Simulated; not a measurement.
Theory: DFT PBE, scalar-relativistic, plane waves, PAW. All cells share a 420 eV cutoff and Γ-centred k meshes spaced at most about 0.3 Å⁻¹ (about 0.25 or finer for metals, 2π included). Spin is collinear.

These are static total energies at zero pressure.

Question: Which of these relaxed structures of NaEuC4 is the lowest in energy?
1.
(parallel moments up to 6.4 μB)
```cif
data_structure
_symmetry_space_group_name_H-M 'F-43m'
_symmetry_Int_Tables_number 216
_cell_length_a 6.6768
_cell_length_b 6.6768
_cell_length_c 6.6768
_cell_angle_alpha 90.000
_cell_angle_beta 90.000
_cell_angle_gamma 90.000
_cell_volume 297.65
loop_
_atom_site_label
_atom_site_type_symbol
_atom_site_symmetry_multiplicity
_atom_site_Wyckoff_symbol
_atom_site_fract_x
_atom_site_fract_y
_atom_site_fract_z
_atom_site_occupancy
Na1 Na 4 b 0.50000 0.00000 0.00000 1
Eu1 Eu 4 c 0.25000 0.25000 0.25000 1
C1 C 16 e 0.08286 0.41714 0.58286 1
```

2.
(parallel moments up to 6.6 μB)
```cif
data_structure
_symmetry_space_group_name_H-M 'F-43m'
_symmetry_Int_Tables_number 216
_cell_length_a 7.2752
_cell_length_b 7.2752
_cell_length_c 7.2752
_cell_angle_alpha 90.000
_cell_angle_beta 90.000
_cell_angle_gamma 90.000
_cell_volume 385.06
loop_
_atom_site_label
_atom_site_type_symbol
_atom_site_symmetry_multiplicity
_atom_site_Wyckoff_symbol
_atom_site_fract_x
_atom_site_fract_y
_atom_site_fract_z
_atom_site_occupancy
Na1 Na 4 b 0.50000 0.00000 0.00000 1
Eu1 Eu 4 a 0.00000 0.00000 0.00000 1
C1 C 16 e 0.32497 0.32497 0.67503 1
```

3.
(parallel moments up to 6.3 μB)
```cif
data_structure
_symmetry_space_group_name_H-M 'P4/mmm'
_symmetry_Int_Tables_number 123
_cell_length_a 3.9576
_cell_length_b 3.9576
_cell_length_c 6.3128
_cell_angle_alpha 90.000
_cell_angle_beta 90.000
_cell_angle_gamma 90.000
_cell_volume 98.87
loop_
_atom_site_label
_atom_site_type_symbol
_atom_site_symmetry_multiplicity
_atom_site_Wyckoff_symbol
_atom_site_fract_x
_atom_site_fract_y
_atom_site_fract_z
_atom_site_occupancy
Na1 Na 1 d 0.50000 0.50000 0.50000 1
Eu1 Eu 1 a 0.00000 0.00000 0.00000 1
C1 C 2 g 0.00000 0.00000 0.59988 1
C2 C 2 h 0.50000 0.50000 0.10005 1
```

Answer: 3. The next of these, cell 2, lies 0.47 eV/atom higher. Forms: cell 3 P4/mmm; cell 2 F-43m; cell 1 F-43m. Counting C atoms around Eu and Na (those within 1.25 times the shortest such distance or 1.15 times the sum of covalent radii; a plus sign parts nearer from farther groups; the shortest distance is added where it is long for a bond): cell 3 has Na 2+8, Eu 2+8; cell 2 has Na 4, Eu 12; cell 1 has Na 12 from 2.9 Å, Eu 12. Cell 3 holds C–C pairs (shortest 1.26 Å); cell 2 holds C–C units of three or more atoms (shortest 1.54 Å); cell 1 holds C–C units of three or more atoms (shortest 1.56 Å). All come from invented guesses. Even the lowest of the cells shown lies +0.53 eV/atom against the elements.

The 4f shell of Eu is treated without a Hubbard U, which places its levels poorly. Another magnetic order may lie lower. Cells relaxed within their symmetry can be saddle points. Some structure types and database cells were kept out of the candidates from the start, so a known form may be missing.
